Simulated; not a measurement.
AlN (honeycomb monolayer), relaxed with r2SCAN: 5 runs in a plane-wave code, each a calculation of independent-particle optics. In-plane lattice: a = 3.104 Å, b = 3.104 Å, γ = 120.0°; thickness between the outer nuclei 0.00 Å. Around Al lie 3 N at 1.79 Å; around N lie 3 Al at 1.79 Å. The structure was generated, not taken from experiment, and needn't be the ground state; spin polarisation is off.

```yaml
crystal:
  lattice:
    - [3.10424, 0.00000, 0.00000]
    - [-1.55212, 2.68835, 0.00000]
    - [0.00000, 0.00000, 24.60000]
  atoms:
    - { symbol: Al, position: [0.33333, 0.66667, 0.33333] }
    - { symbol: N, position: [0.66667, 0.33333, 0.33333] }
```
Two periodic directions, a and b.

On meshes this coarse, single peaks can be features of the mesh. No local fields, no excitons; the zone sum runs over the cells of the mesh, and ε∞ includes the bands left out of the spectrum. Up to four peaks are listed, those above 15 % of the tallest and inside the complete range; the four can differ from row to row. Rows marked drawn have settings drawn at random (some not listed).

| functional | k mesh | broadening (eV) | scissors (eV) | range (eV) | settings | direct gap on the mesh before scissors (eV) | ε∞ xx | ε∞ yy | ε∞ zz | complete up to (eV) | tallest peaks of mean ε₂ (eV) |
| --- | --- | --- | --- | --- | --- | --- | --- | --- | --- | --- | --- |
| PBE | 9×9×1 | 0.1 | 0.00 | 0–16 | chosen | 3.66 | 1.47 | 1.47 | 1.34 | 16.0 | 6.10 7.70 9.50 10.90 |
| r2SCAN | 9×9×1 | 0.1 | 0.00 | 0–16 | chosen | 4.16 | 1.41 | 1.41 | 1.32 | 16.0 | 6.75 8.45 10.85 11.65 |
| PBE | 9×9×1 | 0.1 | 1.21 (to HSE06) | 0–16 | chosen | 3.66 | 1.40 | 1.40 | 1.30 | 16.0 | 7.30 8.90 10.70 12.15 |
| LDA | 6×6×1 | 0.25 | 2.50 | 0–30 | drawn | 3.68 | 1.36 | 1.36 | 1.27 | 21.8 | 8.40 9.90 12.30 15.00 |

**Question.** Estimate from these rows what the further settings give.
```
functional  k mesh  broadening (eV)  scissors (eV)  range (eV)  settings
       LDA   6×6×1             0.25           0.60      0.5–15     drawn
```

**Answer.**
```
functional  k mesh  broadening (eV)  scissors (eV)  range (eV)  settings  direct gap on the mesh before scissors (eV)  ε∞ xx  ε∞ yy  ε∞ zz  complete up to (eV)  tallest peaks of mean ε₂ (eV)
       LDA   6×6×1             0.25           0.60      0.5–15     drawn                                         3.68   1.45   1.45   1.32                 15.0          6.50 8.20 10.15 11.45
```

A sheet's ε refers to the whole height of the cell: ε − 1 falls as one over that height, zz lacks the depolarisation, and means are over the plane.

The fundamental gap is indirect (2.97 eV with PBE on 9×9×1); the table holds the direct one.

Time and hardware: 5 timed runs behind this (inputs of 2 atoms) needed 6.7 to 21 s of wall time each (median 10 s), on 2 threads of AMD EPYC 7R13 (Zen 3). Launch command: `dft run input.yaml --threads 2 --pin off --max-ram 20275MiB --backend cpu --events-out ev --progress --plain --runs-dir out`. The hosts were shared, so the times are rough. The program was a development build.
